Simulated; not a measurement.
input.yaml

```yaml
crystal:
  lattice:
    - [4.7314821897, 0.0, 0.0]
    - [-2.3657410949, 4.0975837738, 0.0]
    - [0.0, 0.0, 2.9293237597]
  atoms:
    - { symbol: Al, position: [1.0, 0.0, 0.0] }
    - { symbol: Al, position: [0.3333333333, 0.6666666667, 0.5] }
    - { symbol: Al, position: [0.6666666667, 0.3333333333, 0.5] }
hamiltonian:
  xc: rpbe
  pseudopotentials:
    kind: paw
    paw:
      Al: "pseudopotentials/Al.paw"
basis:
  ecutwfc: 420
  fft_grid_basis: typed
kpoints:
  mp_grid: { grid: [9, 9, 12], shift: [0, 0, 0] }
magnetization:
  spin_polarized: false
scf:
  occupations: { method: fermi_dirac, width: 0.1 }
  lower_state_search: "off"
output:
  stress: true
  write_density: true
  write_potential: true
  elf: true
  volumetric_format: npy
```

and its output:

```
Engine: dft, x86_64-unknown-linux-gnu
Pseudopotentials: kind: paw
Pseudopotential: Al, paw, valence charge 3, recommended cutoff 420 eV (normal) 
Functional definition: RPBE
  parameter kappa = 0.804
  parameter beta = 0.06672455060314922
  exchange = rpbe_x(kappa = kappa, mu = beta*pi^2/3)
  correlation = pbe_c(beta = beta)
Crystal: 3 atoms, lattice volume = 56.793 Å³
Basis set: ecut = 420 eV, 1119 PW (Γ)
Bands: 9, of which v1, the nominal top of the filled ones, is band 5 counted from 1 (4 counted from 0)
Symmetry: 24 space group operations
Space group: P6/mmm (ITA 191), of the structure as read, at distance tolerance 3.8e-5 Å
k-points: 84 of 972
Non-local potential: Al, projectors of the file, l = 0: 2, l = 1: 2, l = 2: 1
PAW form: soft (Blöchl's): semilocal exchange-correlation on the pseudo side does not see the compensation charge
PAW frozen core: Al, regenerated for the run's functional, and the local potential with it (the file was generated under x = pbe(κ = 0.804, μ = 0.2195149727645171), c = pbe(β = 0.06672455060314922))
PAW one-centre angular grid: Al, 110 points (default); XC on 64 Gauss nodes
Initial density: superposition of atomic densities (neutral atoms: chi_scale 0, normalization atom), corrected by the library's trained network
Initial wavefunctions: pseudopotential atomic-orbital guess
Functional: x = rpbe, c = pbe(β = 0.06672455060314922)
SCF iter   1: F=—  HF=-1620.941898 eV  |F-HF|=—  |Δ(HF+E_count)|=         —  Δρ=2.49e-3  dr2=4.24e-3  ethr=1.77e-3  ⟨swp⟩=5.5  Hψ=5884  notcnv=0
SCF iter   2: F=—  HF=-1620.941039 eV  |F-HF|=—  |Δ(HF+E_count)|=   8.59e-4  Δρ=1.59e-3  dr2=1.77e-3  ethr=4.71e-5  ⟨swp⟩=1.0  Hψ=1429  notcnv=0
SCF iter   3: F=—  HF=-1620.940470 eV  |F-HF|=—  |Δ(HF+E_count)|=   5.69e-4  Δρ=1.06e-4  dr2=1.56e-5  ethr=1.97e-5  ⟨swp⟩=2.0  Hψ=1113  notcnv=0
SCF iter   4: F=—  HF=-1620.940466 eV  |F-HF|=—  |Δ(HF+E_count)|=   4.59e-6  Δρ=7.91e-5  dr2=1.27e-5  ethr=1.74e-7  ⟨swp⟩=2.0  Hψ=1108  notcnv=0
iter 5 did not close the SCF: its close was put off for the readings that it lacked (scf_convergence_deferred on its scf_iter line)
SCF iter   5: F=-1620.940461 eV  HF=-1620.940462 eV  |F-HF|=4.18e-8  |Δ(HF+E_count)|=   4.14e-6  Δρ=8.05e-6  dr2=6.92e-8  ethr=1.41e-7  ⟨swp⟩=2.4  Hψ=1095  notcnv=0
SCF iter   6: F=-1620.940461 eV  HF=-1620.940461 eV  |F-HF|=4.07e-9  |Δ(HF+E_count)|=   1.80e-8  Δρ=2.41e-6  dr2=6.75e-9  ethr=7.69e-10  ⟨swp⟩=4.9  Hψ=3773  notcnv=0
SCF 1 converged in 6 iterations: F = -1620.940461 eV  dr2 = 6.75e-9
SCF converged after 6 iterations
Free energy (F): -1620.940461 eV
Harris-Foulkes:  -1620.940461 eV  (|F-HF|=4.07e-9)
Internal energy: -1620.894388 eV  (E = F + TS)
E sigma→0 (E₀):  -1620.917425 eV
Entropy (-TS):   -0.046074 eV (-15.358 meV/atom)
Fermi energy:    6.606689 eV
--- Per-component energies (eV) ---
  E_band       = 23.571390
  E_kinetic    = 62.610859
  E_local      = 23.196270  (includes V_loc(G=0)·N_el)
  E_nonlocal   = 30.086490
  E_hartree    = 0.355502
  E_xc         = -117.024542
  E_vxc        = -83.162398  (∫ρ·V_xc dr)
  E_paw        = -1409.780386  (= ΣΔE_a)
  E_vpaw       = -9.870817  (= ΣTr[D̂ρ^β])
  E_aug_tail   = -0.000004  (compensation charges beyond the density's cutoff)
  E_ewald      = -210.286792
  E_core_change = -0.051784  (= ΣΔE_core)
  E_smearing   = -0.046074  (= −TS)
  E_closure    = -0.000000  (closes the sum)
  Σ components = -1620.940461   (vs F -1620.940461, Δ=0.00e0)
--- Stress (GPa, compression-positive) ---
       -3.779203      -0.000000       0.000000
       -0.000000      -3.779203       0.000000
        0.000000       0.000000      -5.048758
  P = ⅓ Tr σ = -4.2024 GPa (-42.024 kbar)
--- Band table (eV; the first three rows and the last of 84) ---
  k-point 0: bands = ["-3.5466", "4.8510", "4.8510", "4.9619", "4.9619", "5.2932", "5.4021", "12.4328", "13.4734"]
  k-point 1: bands = ["-3.4273", "4.9596", "4.9596", "5.0746", "5.0746", "5.4089", "5.5177", "10.3821", "15.6683"]
  k-point 2: bands = ["-3.0701", "5.2839", "5.2839", "5.4127", "5.4127", "5.7504", "5.8618", "8.0755", "15.8167"]
  k-point 83: bands = ["3.1316", "3.2586", "3.2586", "3.8537", "3.8537", "4.0004", "10.3133", "11.6343", "11.6343"]
```

Time and hardware: the RPBE equation of state behind this (3 atoms in its input) took 1.7 s (wall time) on 2 threads of Intel Xeon Platinum 8375C (Ice Lake). The host was shared with other jobs. The program was a development build.
